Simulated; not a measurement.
**Response of VO to small distortions**

```
V O
1.0
     0.00000    2.12274    2.12274
     2.12274    0.00000    2.12274
     2.12274    2.12274    0.00000
V O
1 1
Direct
  0.00000 0.00000 0.00000
  0.50000 0.50000 0.50000
```

Atoms are numbered in the order listed.

The structure comes from a relaxation in the same program, started in the rocksalt type, and has space group Fm-3m. Whether it is a known phase or the ground state wasn't checked.

Semilocal functionals without U often leave such compounds metallic or with too small a gap, and the real magnetic order may differ.

Other magnetic orders may lie lower; this is the state that the run reached.

Level of theory: DFT, PBE, all-electron LAPW, scalar-relativistic.

Numerical set-up: a Γ-centred 13×13×13 k mesh, Fermi–Dirac smearing of 0.03 eV, basis error target 0.5 meV/atom, spin-polarised from start moments V1 1.5 μB.

The unchanged cell is at 0.08 GPa, so energy changes include a term −P ΔV where the volume moves.

In a metal, stresses and small energies carry noise from the k mesh.

x, y and z are the Cartesian axes of the cell as listed; fractional coordinates follow a strain, and an engineering shear is twice the off-diagonal strain component.

With this change (x and y strained by +2 %, z held), what becomes of the energy and stress and moment?

Energy change +7 meV/atom; stress change (xx, yy, zz, yz, xz, xy) -5.75, -5.75, -1.22, 0.00, 0.00, 0.00 GPa, compression positive; moment 1.78 → 2.08 μB.

With this change (equal xy, yz and zx engineering shear strains of -1 %), what becomes of the energy and stress and moment?

Energy change under 1 meV/atom; stress change (xx, yy, zz, yz, xz, xy) -0.10, -0.10, -0.10, -0.49, -0.49, -0.49 GPa, compression positive; moment 1.78 → 1.77 μB.

With this change (atom 2 (O) moved by (0.0462, 0.0462, 0.0462) Å), what becomes of the energy and stress and forces and moment?

Energy change +6 meV/atom; stress change (xx, yy, zz, yz, xz, xy) 0.42, 0.42, 0.42, -0.21, -0.21, -0.21 GPa, compression positive; change of the force on O2 (-0.168, -0.168, -0.168) eV/Å; moment 1.78 → 1.75 μB.

What force constant does this one finite step give for O2 along its displacement (all its periodic images move with it)?

k = −ΔF·u/|u|² = 3.63 eV/Å², so the force pulls the atom back.

Time and hardware: 4 timed runs behind this (inputs of 2 atoms) took 51 to 83 s of wall time each, on one thread (processor not recorded). Launch command of the longest: `dft run input.yaml --threads 1 --pin off --max-ram 3072MiB --backend cpu --events-out ev --progress --plain --runs-dir out`. The program was a development build.
